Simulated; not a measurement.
CrGe2N4, MoGe2N4, WGe2N4: one prototype (MoSi2N4-type monolayer), with Cr, Mo, W on the same site. Each was relaxed with r2SCAN, and the gaps are read on those cells (d direct, i indirect). Simulated, non-magnetic, generated structures, which need not be known phases.

```json
{"compound": "CrGe2N4", "a (Å)": "2.940", "gap, r2SCAN (eV)": "0.11 i (Γ → K)", "gap, HSE06 (eV)": "0.41 i (Γ → K)", "gap, PBE+SOC (eV)": "0.12 i (Γ–M (0.04) → K)"}
{"compound": "WGe2N4", "a (Å)": "2.998", "gap, r2SCAN (eV)": "1.39 i (Γ–M (0.12) → K)", "gap, HSE06 (eV)": "1.73 i (Γ → K)", "gap, PBE+SOC (eV)": "1.32 i (Γ–M (0.12) → K)"}
```

**Question.** Fill in the row for MoGe2N4.

**Answer.**
```
compound  a (Å)                 gap, r2SCAN (eV)  gap, HSE06 (eV)                gap, PBE+SOC (eV)
 MoGe2N4  2.999  1.10 i ((-0.062, 0.016, 0) → K)   1.44 i (Γ → K)  1.05 i ((-0.062, 0.016, 0) → K)
```
Around Mo lie 6 N at 2.11 Å; around N lie 1 Ge at 1.85 Å and 3 Mo at 2.11 Å; around Ge lie 4 N at 1.83–1.85 Å; around N lie 3 Ge at 1.83 Å.

Only the levels marked +SOC include spin-orbit coupling.

Where an edge lies off the special points, it is a point of the mesh or the k point where a search put PBE's edge or least direct gap, reused for the other functionals, whose own edges may lie a little apart.

Gaps or overlaps of about a tenth of an eV are at the limit of these meshes: between the points read a gap can be smaller or closed.

Coordinates of k points refer to the reciprocal vectors of the primitive cell of the runs.

The meshes of the hybrids are coarse, so their gaps aren't converged to the digits shown.

For some runs the program warns that the potential is rough where the density is thin, which bears on empty states near the vacuum.

Timing: 18 timed runs behind this (inputs of 7 atoms) took 9.9 s to 2.1 min of wall time each (median 51 s), on 4 threads of Arm Neoverse V2. For example: PBE band structure (3 runs), 9.9 to 12 s each; r2SCAN single point (3 runs), 15 to 19 s each; PBE relaxation (3 runs), 40 to 48 s each; r2SCAN relaxation (3 runs), 55 to 63 s each; HSE06 single point (3 runs), 1.8 to 2.1 min each. Each time covers all that its run computed. The hosts were shared, and the program was a development build.
